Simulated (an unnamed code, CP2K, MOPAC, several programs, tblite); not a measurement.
AgInSe2 (ordering on zincblende) from semi-empirical methods to plane-wave DFT

An ordered 8-atom cell of AgInSe2 on the zincblende lattice (I-42d), relaxed with r2SCAN in the unnamed code, was computed with several methods. Space group I-42d (No. 122), tetragonal; a = 6.145 Å, c = 11.899 Å in the conventional setting, 28.08 Å³ an atom. Ag is surrounded by 4 Se at 2.66 Å; Se is surrounded by 2 In at 2.61 Å and 2 Ag at 2.66 Å; In is surrounded by 4 Se at 2.61 Å. Simulation only: spin-unpolarised, and no claim that this is the phase found in nature.

```xyz
8
Lattice="-3.0725 3.0725 5.9495 3.0725 -3.0725 5.9495 3.0725 3.0725 -5.9495" Properties=species:S:1:pos:R:3 pbc="T T T"
Ag    0.0000    0.0000    0.0000
Se    1.5772    1.5362    1.4874
Ag    0.0000    3.0725    2.9747
Se    1.5362   -1.4953    4.4621
In    0.0000    0.0000    5.9495
Se    1.4953    1.5362    7.4369
In    3.0725    0.0000    2.9747
Se   -1.5362    1.4953    4.4621
```

Gaps and times are for a single point on this cell; volume and bulk modulus come from each method's own relaxation or energy curve at fixed shape, which is too stiff where a cell has free coordinates or axes. Times are rough, from shared hosts (Arm Neoverse V2), and each method has its own mesh and cell size. A double dagger marks a value from a curve with shape and coordinates held. PM6 (MOPAC) and PM7 (MOPAC): levels, charges or heat of formation failed a check of plausibility, so no values are given. PM6 (MOPAC), PM7 (MOPAC), GFN2-xTB (tblite) treat a cluster of cells at its zone centre, which samples few k points: where these miss a band edge, the gap comes out too large for that reason alone. Gaps from k meshes are read at a limited set of points (mesh, symmetry points, PBE's band edges), so each method's own least gap may be somewhat smaller. xTB and the PM methods were fitted mostly to molecules, and can miss a solid's gap by electronvolts. Minimal bases can be far off for gaps. d marks a direct gap, i an indirect one (no mark: not told apart), a dash a value that wasn't computed or didn't pass its checks.

```json
{"method": "GFN2-xTB (tblite)", "kind": "tight binding", "gap (eV)": "0.87", "own volume (Å³/atom)": "30.28‡", "bulk modulus (GPa)": "33‡", "atoms computed": "64", "processor time": "–"}
{"method": "light PBE (260 eV and a coarse mesh)", "kind": "light plane-wave", "gap (eV)": "0.01", "own volume (Å³/atom)": "–", "bulk modulus (GPa)": "–", "atoms computed": "8", "processor time": "6.3 s"}
{"method": "PM6 (MOPAC)", "kind": "semi-empirical", "gap (eV)": "–", "own volume (Å³/atom)": "–", "bulk modulus (GPa)": "–", "atoms computed": "64", "processor time": "–"}
{"method": "PBE/SZV (CP2K)", "kind": "small basis", "gap (eV)": "0.18 d", "own volume (Å³/atom)": "–", "bulk modulus (GPa)": "–", "atoms computed": "8", "processor time": "–"}
{"method": "PM7 (MOPAC)", "kind": "semi-empirical", "gap (eV)": "–", "own volume (Å³/atom)": "–", "bulk modulus (GPa)": "–", "atoms computed": "64", "processor time": "–"}
{"method": "PBE", "kind": "semilocal", "gap (eV)": "0.01", "own volume (Å³/atom)": "28.95", "bulk modulus (GPa)": "46‡", "atoms computed": "8", "processor time": "51 s"}
{"method": "PBE/DZVP (CP2K)", "kind": "small basis", "gap (eV)": "0.03 d", "own volume (Å³/atom)": "29.38‡", "bulk modulus (GPa)": "45‡", "atoms computed": "8", "processor time": "–"}
{"method": "r2SCAN", "kind": "semilocal", "gap (eV)": "0.39 d", "own volume (Å³/atom)": "28.08", "bulk modulus (GPa)": "54‡", "atoms computed": "8", "processor time": "100 s"}
```

Against r2SCAN (0.39 eV) and with closed or daggered gaps left aside, the nearest gap at the points sampled is that of PBE/SZV (CP2K) (-0.21 eV) and the farthest that of GFN2-xTB (tblite) (+0.48 eV). r2SCAN is only a yardstick of convenience: semilocal gaps usually lie below measured ones, which GLLB-SC and hybrids aim to mend.

Volumes against r2SCAN's: PBE +3.1 %.

Runs without a result: GFN1-xTB (tblite) (single point).

With PBE the bands overlap or touch, or nearly. Semilocal functionals can close a real gap, so this doesn't show a metal; small gaps of other methods may in turn close between the points read or with spin-orbit coupling, and the solid may be a semimetal.

Spin-orbit coupling is left out, which matters wherever the heavy atoms make up the band edges.
